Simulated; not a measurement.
Level of theory: DFT PBE, scalar-relativistic, plane waves, PAW. All cells share a 420 eV cutoff and Γ-centred k meshes spaced at most about 0.3 Å⁻¹ (about 0.25 or finer for metals, 2π included). No spin polarisation in the final relaxations.

All energies are static (0 K, no zero-point motion).

Two relaxed structures of HfSi2N2:

A.

```yaml
crystal:
  lattice:
    - [0.00000, 3.42040, 3.80566]
    - [2.29460, 0.00000, 3.80566]
    - [2.29460, 3.42040, 0.00000]
  atoms:
    - { symbol: Hf, position: [0.00000, 0.00000, 0.00000] }
    - { symbol: Si, position: [0.75000, 0.75000, 0.75000] }
    - { symbol: Si, position: [0.25000, 0.25000, 0.25000] }
    - { symbol: N, position: [0.32321, 0.32321, 0.67679] }
    - { symbol: N, position: [0.67679, 0.67679, 0.32321] }
```

B.

```yaml
crystal:
  lattice:
    - [-2.13989, 2.13989, 3.93172]
    - [2.13989, -2.13989, 3.93172]
    - [2.13989, 2.13989, -3.93172]
  atoms:
    - { symbol: Hf, position: [0.00000, 0.00000, 0.00000] }
    - { symbol: Si, position: [0.35828, 0.35828, 0.00000] }
    - { symbol: Si, position: [0.64172, 0.64172, 0.00000] }
    - { symbol: N, position: [0.50000, 0.00000, 0.50000] }
    - { symbol: N, position: [0.00000, 0.50000, 0.50000] }
```

Problem. Which would you expect to be lower, and how large is the difference?

Solution. B is lower, by 0.30 eV/atom. A has space group Fmmm (No. 69), 11.9 Å³/atom and no gap on its mesh; B has space group I4/mmm (No. 139), 14.4 Å³/atom and no gap. Counting N atoms around Hf and Si (those within 1.25 times the shortest such distance or 1.15 times the sum of covalent radii, 1.27 where that leaves under three; the shortest distance is added where it exceeds 1.18 times the sum of covalent radii), A has Hf 6, Si 4 and B has Hf 4, Si 4 from 2.4 Å. A holds Si–Si chains (shortest 2.29 Å); B holds Si–Si pairs (shortest 2.23 Å). The lower one is the more open, so pressure narrows the difference. Even the lower one lies +0.13 eV/atom against the reference forms of the elements (uncorrected), a margin that errors in the energy of the gaseous reference can exceed. In A, Hf has 2 N at 2.46 Å, 4 N at 2.66 Å and 8 Si at 2.80 Å; around Si lie 4 N at 2.13 Å, 2 Si at 2.29 Å and 4 Hf at 2.80 Å; around N lie 4 Si at 2.13 Å, 1 Hf at 2.46 Å, 3 N at 2.55–2.69 Å and 2 Hf at 2.66 Å. In B, around Hf lie 4 N at 2.14 Å and 2 Si at 2.82 Å; Si has 1 Si at 2.23 Å, 4 N at 2.41 Å and 1 Hf at 2.82 Å; around N lie 2 Hf at 2.14 Å and 4 Si at 2.41 Å. Both come from invented guesses. A third cell relaxed alike, in P-3m1, lies 0.44 eV/atom below the lower of the two.

These runs have no spin–orbit coupling, which can matter for Hf. Cells relaxed within their symmetry can be saddle points.

Cost: 3 of the runs behind this (PBE cell relaxation; inputs of 5 atoms) took 3.2 to 5.2 min of wall time each, on one thread of Intel Xeon at 2.5 GHz (Skylake/Cascade Lake). Launch command: `dft run input.yaml --threads 1 --pin off --max-ram 2560MiB --backend cpu --events-out ev --progress --plain --runs-dir out`. The hosts were shared with other jobs. The program was a development build.
